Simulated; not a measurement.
5 guesses for Zn₄SnN and where they end

The calculation used DFT PBE, scalar-relativistic, plane waves, PAW. All cells share a 420 eV cutoff and Γ-centred k meshes spaced at most about 0.3 Å⁻¹ (about 0.25 or finer for metals, 2π included). No spin polarisation in the final relaxations.

Each guess was relaxed in cell and atoms at zero pressure, within the symmetry of its start. All energies are static (0 K, no zero-point motion). Coordination counts Sn or Zn atoms around N (for each partner element, those within 1.25 times its shortest distance or 1.15 times the sum of covalent radii, where it is the nearest in units of that sum or under 1.3; the shortest distance is added where it is long for a bond).

| guess | made from | start group | V start (Å³/atom) | end group | V end (Å³/atom) | coordination at the end | gap on mesh (eV) | E over the lowest end (meV/atom) |
| --- | --- | --- | --- | --- | --- | --- | --- | --- |
| 1 | random cell | I4/mmm | 20.0 | I4/mmm | 20.7 | N 2 | 0 | 370 |
| 2 | KLaF4 type | P4/mmm | 14.5 | P4/mmm | 17.4 | N 8 from 2.3 Å | 0 | 0 |
| 3 | HfNbB4 type | P6/mmm | 13.9 | P6/mmm | 16.9 | N 12 from 2.8 Å | 0 | 343 |
| 4 | LaSiNi4 type | Cmmm | 15.9 | Cmmm | 17.2 | N 4 | 0 | 6 |
| 5 | DyNi4Au type | F-43m | 15.4 | ? | ? | ? | ? | ? |

Guess 5 as it starts:

```cif
data_structure
_symmetry_space_group_name_H-M 'P 1'
_symmetry_Int_Tables_number 1
_cell_length_a 5.0759
_cell_length_b 5.0759
_cell_length_c 5.0759
_cell_angle_alpha 60.000
_cell_angle_beta 60.000
_cell_angle_gamma 60.000
_cell_volume 92.47
loop_
_atom_site_label
_atom_site_type_symbol
_atom_site_fract_x
_atom_site_fract_y
_atom_site_fract_z
_atom_site_occupancy
Zn1 Zn 0.37211 0.87596 0.87596 1
Zn2 Zn 0.87596 0.37211 0.87596 1
Zn3 Zn 0.87596 0.87596 0.37211 1
Zn4 Zn 0.87596 0.87596 0.87596 1
Sn1 Sn 0.50000 0.50000 0.50000 1
N1 N 0.25000 0.25000 0.25000 1
```

Question: Predict the end of this guess and its energy over the lowest end.

Answer: It ends in space group F-43m (No. 216), with a = 7.271 Å, 16.0 Å³/atom and no gap. It lies 0.39 eV/atom over the lowest end, above guess 1 and so the highest of the set. The shortest distance is 2.56 Å (Zn–Zn) in this end and 2.31 Å (Zn–N) in the lowest (guess 2).

```
Zn Sn N
1.0
     0.00000    3.63531    3.63531
     3.63531    0.00000    3.63531
     3.63531    3.63531    0.00000
Zn Sn N
4 1 1
Direct
  0.12424 0.12424 0.62727
  0.62727 0.12424 0.12424
  0.12424 0.12424 0.12424
  0.12424 0.62727 0.12424
  0.50000 0.50000 0.50000
  0.75000 0.75000 0.75000
```

Formation energies are uncorrected and refer to the elements' standard structures at the same level (N₂ as a molecule). The references include grey tin.

Question: Is the lowest end bound against the elements?

Answer: No: its formation energy is +0.38 eV/atom. The separate elements lie lower, so it is unstable against them.

The k mesh leaves some 4 meV/atom of noise in the energy of each metallic cell. A magnetic state wasn't ruled out in cells without spin, among them F-43m. Cells relaxed within their symmetry can be saddle points. A lower structure may well exist outside this small set. Some types were kept out of the candidates beforehand, so the set may lack a known form.

Cost: 5 of the runs behind this (PBE cell relaxation; inputs of 6 atoms) took 80 s to 6 min of wall time each (median 2.2 min), on one thread of Intel Xeon at 2.7 GHz. Launch command: `dft run input.yaml --threads 1 --pin off --max-ram 2560MiB --backend cpu --events-out ev --progress --plain --runs-dir out`. The hosts were shared with other jobs. The program was a development build.
